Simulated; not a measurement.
# An In vacancy in bixbyite In2O3, 79 atoms, charge −3

All numbers below come from DFT, PBEsol, PAW, plane waves.

Command:

```sh
dft run in.yaml --threads 8 --pin off --max-ram 118750MiB --runs-dir r --events-out ev --progress --plain --backend cuda --devices 0,
```

The input less its lattice and atoms:

```yaml
crystal:
  symmetry: { detect: false }
kpoints:
  mp_grid: { grid: [1, 1, 1], shift: [0.25, 0.25, 0.25] }
hamiltonian:
  xc: pbesol
total_charge: -3
scf:
  occupations: { method: fermi_dirac, width: 0.01 }
relax:
  f_tol: 0.03
  max_steps: 80
  escape_saddle: false
  adjacent_minimum: "off"
output:
  forces: true
  eigenvalues: true
  populations: true
  charged_corrections: { epsilon: 9 }
```

Start:

```xyz
79
Lattice="10.1614 0.0000 0.0000 0.0000 10.1614 0.0000 0.0000 0.0000 10.1614" Properties=species:S:1:pos:R:3 pbc="T T T"
In    2.5393    2.5435    2.5712
In    4.7747    0.0005    2.5316
In    0.3135    0.0154    7.6655
In    2.5501    4.7248    0.0119
In    7.6626    0.3665   10.1232
In   10.1549    2.5312    4.7265
In   10.1536    7.6357    0.3717
In    0.3216    5.0604    2.5496
In    2.5161    0.3605    5.0765
In    5.0540    2.5446    0.3350
In    7.6296    5.4329    0.0065
In    2.5455    9.7988   10.1508
In    5.0587    2.5515    5.4159
In    5.4095   10.1580    7.6028
In    9.7983    0.0644    2.5776
In    7.6292    2.5562    2.5607
In    7.6354    4.7549    5.0827
In    2.5132    5.4173    5.0725
In   10.1478    7.6075    5.4370
In    0.0169    2.5375    9.8288
In    2.5247    7.6156    2.5222
In    5.0844    7.6165    4.7237
In    2.5143    2.5427    7.5997
In    4.7281    5.0825    7.6378
In    7.6497    7.6052    7.6031
In    2.5354    7.6731    7.6641
In    7.6086    7.5894    2.5274
In    7.6224    2.5252    7.6404
In    9.8167    5.0855    7.5933
In    7.6114    9.7953    5.0792
In    5.0690    7.6407    9.7690
O     3.9760    1.5464    3.8666
O     6.1992    3.4972    3.8476
O     1.0744    1.5756    6.2801
O     3.8647    3.9776    1.5024
O     3.8961    6.2266    3.4875
O     6.2551    1.0848    1.5789
O     1.5331    3.8941    3.9637
O     3.4973    3.8905    6.1955
O     1.5615    6.2678    1.1098
O     1.1019    3.4845    1.1954
O     1.1541    1.0969    3.5368
O     3.4710    1.1829    1.0989
O     6.2174    6.6825    1.2201
O     3.9443    8.6391    1.2187
O     8.5922    8.9644    1.1221
O     6.6270    3.8988    1.1390
O     8.9676    1.1265    8.5992
O     6.6704    1.1714    6.1684
O     8.6010    1.1671    3.9504
O     3.8691    1.1248    6.6130
O     9.0432    3.5309    6.2946
O     9.0427    1.5800    1.2137
O     8.9821    3.9655    3.5287
O     8.9628    6.2243    1.5742
O     1.1333    8.5984    8.9506
O     1.2377    6.1640    6.6438
O     1.1775    3.9279    8.6288
O     1.0994    6.6415    3.8800
O     6.2941    9.0130    3.5353
O     1.1960    9.0380    1.5824
O     3.5094    8.9813    3.9749
O     1.5259    8.9516    6.1789
O     3.5113    6.2659    9.0264
O     3.9612    3.4887    8.9237
O     6.1555    1.5695    8.9704
O     1.5599    1.2149    9.0870
O     9.0302    6.6553    8.9612
O     8.9483    9.0793    6.6687
O     6.6488    8.9497    9.0734
O     6.1940    8.5863    6.2723
O     3.9584    6.6538    6.2536
O     9.0844    8.6184    3.8809
O     6.3177    6.1837    8.5632
O     6.2869    3.9514    6.6465
O     3.8903    9.0504    8.6062
O     8.6128    6.2780    6.2106
O     6.6585    6.2747    3.9583
O     8.6240    3.8611    9.0517
```

Steps:

| step | energy less the first (eV) | largest force component (eV/Å) |
| --- | --- | --- |
| start | 0.000 | 2.149 |
| 1 | -2.361 | 0.483 |
| 2 | -2.578 | 0.251 |
| 3 | -2.624 | 0.031 |
| 4 | -2.625 | 0.007 |

End:

```
In O
1.0
    10.16144    0.00000    0.00000
     0.00000   10.16144    0.00000
     0.00000    0.00000   10.16144
In O
31 48
Direct
  0.25167 0.25353 0.24877
  0.46360 0.00003 0.24996
  0.03246 0.00002 0.74995
  0.25233 0.46453 0.00330
  0.74696 0.03479 0.00200
  0.99735 0.25048 0.46440
  0.99734 0.74953 0.03558
  0.03327 0.50000 0.24995
  0.24892 0.03497 0.49869
  0.50084 0.25800 0.03931
  0.74486 0.53397 0.00481
  0.24894 0.96503 0.00123
  0.50126 0.25025 0.53285
  0.53426 0.00002 0.74999
  0.96459 0.00001 0.24995
  0.74575 0.25499 0.24825
  0.74488 0.46591 0.49513
  0.25234 0.53557 0.49659
  0.99686 0.74864 0.53365
  0.99686 0.25141 0.96621
  0.25170 0.74647 0.25116
  0.50084 0.74217 0.46065
  0.25020 0.25043 0.74965
  0.46412 0.50004 0.74997
  0.74768 0.74804 0.74816
  0.25019 0.74963 0.75027
  0.74572 0.74500 0.25168
  0.74767 0.25199 0.75179
  0.96632 0.50002 0.74995
  0.74698 0.96529 0.49795
  0.50129 0.74977 0.96715
  0.38787 0.15537 0.38268
  0.62358 0.33006 0.39399
  0.10891 0.15445 0.61751
  0.37483 0.38459 0.14883
  0.37500 0.61547 0.35112
  0.61568 0.10735 0.15520
  0.15344 0.38195 0.39124
  0.34400 0.38162 0.60814
  0.15338 0.61806 0.10868
  0.10282 0.34553 0.11837
  0.11750 0.11156 0.34399
  0.34391 0.11472 0.10974
  0.62366 0.66990 0.10592
  0.38780 0.84468 0.11724
  0.84598 0.88340 0.11054
  0.67030 0.36534 0.09021
  0.88098 0.11021 0.84552
  0.65554 0.11594 0.61329
  0.84604 0.11661 0.38928
  0.38144 0.10976 0.65410
  0.88882 0.34449 0.61702
  0.88963 0.15293 0.11775
  0.88400 0.39025 0.34438
  0.88400 0.60982 0.15558
  0.10887 0.84556 0.88245
  0.11943 0.60985 0.65408
  0.11940 0.39015 0.84581
  0.10290 0.65447 0.38156
  0.61567 0.89261 0.34476
  0.11746 0.88848 0.15593
  0.34392 0.88534 0.39017
  0.15295 0.88238 0.61037
  0.34406 0.61846 0.89170
  0.39113 0.34451 0.87775
  0.60724 0.15419 0.88309
  0.15302 0.11765 0.88963
  0.88894 0.65556 0.88285
  0.88093 0.88980 0.65439
  0.65557 0.88407 0.88666
  0.60718 0.84582 0.61692
  0.39120 0.65562 0.62218
  0.88959 0.84713 0.38215
  0.61632 0.60973 0.84159
  0.61624 0.39030 0.65836
  0.38143 0.89035 0.84585
  0.84844 0.61502 0.61390
  0.67051 0.63483 0.41009
  0.84848 0.38504 0.88599
```

Self-consistency was reached.

Time: 7.5 s of wall time on one NVIDIA GB300 with 8 processor threads, on a host shared with other runs; peak host memory 2.1 GiB.

Problem. How much energy did the relaxation gain, and which atom moved most?

Solution. 2.62 eV in 4 steps, from a start with small random displacements; atom 47 (O) moved 0.34 Å, the median atom 0.04 Å (drift of the whole cell removed).

The one k point has no symmetry partners, which can distort the end along one axis.
